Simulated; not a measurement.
input.yaml

```yaml
crystal:
  lattice:
    - [12.0, 0.0, 0.0]
    - [0.0, 12.3, 0.0]
    - [0.0, 0.0, 12.6]
  atoms:
    - { symbol: Br, position: [0.5, 0.5, 0.4098132636] }
    - { symbol: Br, position: [0.5, 0.5, 0.5901867364] }
hamiltonian:
  xc: lda
  pseudopotentials:
    kind: paw
    paw:
      Br: "pseudopotentials/Br.paw"
basis:
  ecutwfc: 420
  fft_grid_basis: typed
kpoints:
  mp_grid: { grid: [1, 1, 1], shift: [0, 0, 0] }
magnetization:
  spin_polarized: false
scf:
  occupations: { method: fermi_dirac, width: 0.01 }
```

Terminal output

```
Warning: the record states the generating functional pbe (its physics header spells it `PBE`), which answers neither for hamiltonian.xc's functional nor for the lda family's — results may be inconsistent (PPs are generated against a specific XC)
Engine: dft, aarch64-unknown-linux-gnu
Pseudopotentials: kind: paw
Pseudopotential: Br, paw, valence charge 7, recommended cutoff 420 eV (normal) 
Functional definition: SPW92
  exchange = slater_x
  correlation = pw_c
Crystal: 2 atoms, lattice volume = 1859.760 Å³
Basis set: ecut = 420 eV, 36331 PW (Γ)
Bands: 11, of which v1, the nominal top of the filled ones, is band 7 counted from 1 (6 counted from 0)
Symmetry: 8 space group operations
Space group: Pmmm (ITA 47), of the structure as read, at distance tolerance 1.2e-4 Å
k-points: 1
Non-local potential: Br, projectors of the file, l = 0: 2, l = 1: 2, l = 2: 2
PAW form: soft (Blöchl's): semilocal exchange-correlation on the pseudo side does not see the compensation charge
PAW frozen core: Br, regenerated for the run's functional, and the local potential with it (the file was generated under x = pbe(κ = 0.804, μ = 0.2195149727645171), c = pbe(β = 0.06672455060314922))
PAW one-centre angular grid: Br, 110 points (default); XC on 64 Gauss nodes
Initial density: superposition of atomic densities (neutral atoms: chi_scale 0, normalization atom), corrected by the library's trained network
Initial wavefunctions: pseudopotential atomic-orbital guess
Functional: x = slater, c = lda
SCF iter   1: F=—  HF=-5386.811909 eV  |F-HF|=—  |Δ(HF+E_count)|=         —  Δρ=8.47e-4  dr2=9.42e-3  ethr=1.77e-3  ⟨swp⟩=9.0  Hψ=93  notcnv=0
SCF iter   2: F=—  HF=-5386.808801 eV  |F-HF|=—  |Δ(HF+E_count)|=   3.11e-3  Δρ=2.99e-4  dr2=7.21e-4  ethr=6.73e-5  ⟨swp⟩=3.0  Hψ=29  notcnv=0
SCF iter   3: F=—  HF=-5386.809026 eV  |F-HF|=—  |Δ(HF+E_count)|=   2.25e-4  Δρ=1.06e-4  dr2=9.27e-5  ethr=5.15e-6  ⟨swp⟩=7.0  Hψ=30  notcnv=0
SCF iter   4: F=—  HF=-5386.809201 eV  |F-HF|=—  |Δ(HF+E_count)|=   1.75e-4  Δρ=1.74e-5  dr2=6.25e-6  ethr=6.62e-7  ⟨swp⟩=5.0  Hψ=26  notcnv=0
iter 5 did not close the SCF: its close was put off for the readings that it lacked (scf_convergence_deferred on its scf_iter line)
SCF iter   5: F=-5386.809206 eV  HF=-5386.809205 eV  |F-HF|=2.16e-7  |Δ(HF+E_count)|=   4.14e-6  Δρ=2.97e-6  dr2=8.56e-8  ethr=4.46e-8  ⟨swp⟩=4.0  Hψ=22  notcnv=0
SCF iter   6: F=-5386.809206 eV  HF=-5386.809206 eV  |F-HF|=9.61e-9  |Δ(HF+E_count)|=   2.45e-7  Δρ=7.61e-7  dr2=1.31e-8  ethr=6.12e-10  ⟨swp⟩=1.0  Hψ=36  notcnv=0
SCF 1 converged in 6 iterations: F = -5386.809206 eV  dr2 = 1.31e-8
SCF converged after 6 iterations
Free energy (F): -5386.809206 eV
Harris-Foulkes:  -5386.809206 eV  (|F-HF|=9.61e-9)
Internal energy: -5386.809206 eV  (E = F + TS)
E sigma→0 (E₀):  -5386.809206 eV
Fermi energy:    -5.516291 eV
--- Per-component energies (eV) ---
  E_band       = -165.502100
  E_kinetic    = 265.364112
  E_local      = -1544.017721  (includes V_loc(G=0)·N_el)
  E_nonlocal   = 143.457916
  E_hartree    = 600.021749
  E_xc         = -519.071522
  E_vxc        = -205.528922  (∫ρ·V_xc dr)
  E_paw        = -4321.904663  (= ΣΔE_a)
  E_vpaw       = -24.818020  (= ΣTr[D̂ρ^β])
  E_aug_tail   = -0.000000  (compensation charges beyond the density's cutoff)
  E_ewald      = -11.072099
  E_core_change = 0.413023  (= ΣΔE_core)
  E_smearing   = -0.000000  (= −TS)
  E_closure    = -0.000000  (closes the sum)
  Σ components = -5386.809206   (vs F -5386.809206, Δ=0.00e0)
```

The run behind this (2 atoms in its input) took 1.2 s on 2 threads (processor not recorded). The program was a development build.
